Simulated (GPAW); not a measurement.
Runs of GPAW 26.7.0 on CuO. It takes space group Pm-3m (No. 221, cubic). The conventional cell has a = 2.553 Å, b = 2.553 Å, c = 2.553 Å, α = 90.00°, β = 90.00°, γ = 90.00°. Around Cu (site symmetry m-3m) lie 8 O at 2.21 Å. O (site symmetry m-3m) is surrounded by 8 Cu at 2.21 Å. Measurements of this composition are mostly on another form, of space group No. 15.

```csv
task,level,potentials or basis,cell,k mesh,eigensolver,optimizer,fmax,max steps,band path,gap on the mesh (eV),pressure (GPa),relaxed volume (Å³/atom)
relaxation of cell and atoms,TPSS,"GPAW PAW data sets (gpaw-data 1.2.1), pw",relaxed,10 × 10 × 10,davidson,BFGS,0.02 eV/Å,60,-,none,0.1,(a)
relaxation of cell and atoms,RPBE,"the program's PAW data sets (release 1.2.1) made for this functional, pw",relaxed,10 × 10 × 10,-,BFGS,0.02 eV/Å,60,-,none,0.0,(b)
relaxation of cell and atoms,PBE,"GPAW PAW data sets (gpaw-data 1.2.1), pw",relaxed,10 × 10 × 10,-,BFGS,0.02 eV/Å,60,-,none,0.2,9.19
band structure,PBE,"PAW data sets generated in the run's folder for this functional, pw",as given,8 × 8 × 8,-,-,-,-,"GXMGRX,MR",-,22.3,-
band structure,TPSS,"GPAW PAW data sets (gpaw-data 1.2.1), pw",as given,8 × 8 × 8,davidson,-,-,-,"GXMGRX,MR",-,14.8,-
band structure,OLYP,"PAW data sets generated in the run's folder for this functional, pw",as given,8 × 8 × 8,davidson,-,-,-,"GXMGRX,MR",-,(c),-
relaxation of cell and atoms,BLYP,"PAW data sets generated in the run's folder for this functional, pw",relaxed,10 × 10 × 10,davidson,BFGS,0.02 eV/Å,60,-,none,0.0,9.61
relaxation of cell and atoms,revPBE,"the program's PAW data sets (release 1.2.1) made for this functional, pw",relaxed,10 × 10 × 10,-,BFGS,0.02 eV/Å,60,-,none,0.3,9.42
```

Alike in all rows: no spin polarisation; cutoff (eV) 800; smearing fermi-dirac 0.05 eV.

Task: Estimate the missing entries.

Result: (a) 8.86; (b) 9.54; (c) 23.3.

Caveats: with this Cu data set, volumes or pressures lay over 1.5 % or 2 GPa off other programs in two to four cells of ten; an odd number of electrons without spin polarisation forces a metal; a magnetic or distorted state may lie lower; the run has no spin polarisation; semilocal functionals often make such compounds metallic where correlation or magnetic order opens a gap, which also shifts bond lengths; the real-space grid changes only in steps as the cell moves (some runs); the PAW data sets were made with another functional, which shifts forces and pressure a little (some runs).

A k mesh can miss the band edges.

A gap of «none» marks a metal or a gap under the smearing width.

Not every run made on this cell is shown here.

Run times: 8 timed runs behind this (inputs of 2 atoms) needed 45 s to 6.5 min of wall time each (median 85 s), on one thread of various Arm Neoverse and Intel Xeon processors. For example: OLYP band structure, 45 s; PBE band structure, 58 s; revPBE cell relaxation, 83 s; TPSS band structure, 87 s; RPBE cell relaxation, 1.7 min; TPSS cell relaxation, 6.5 min. The times give a sense of scale, and aren't a controlled comparison. The hosts were shared, so the times are rough.
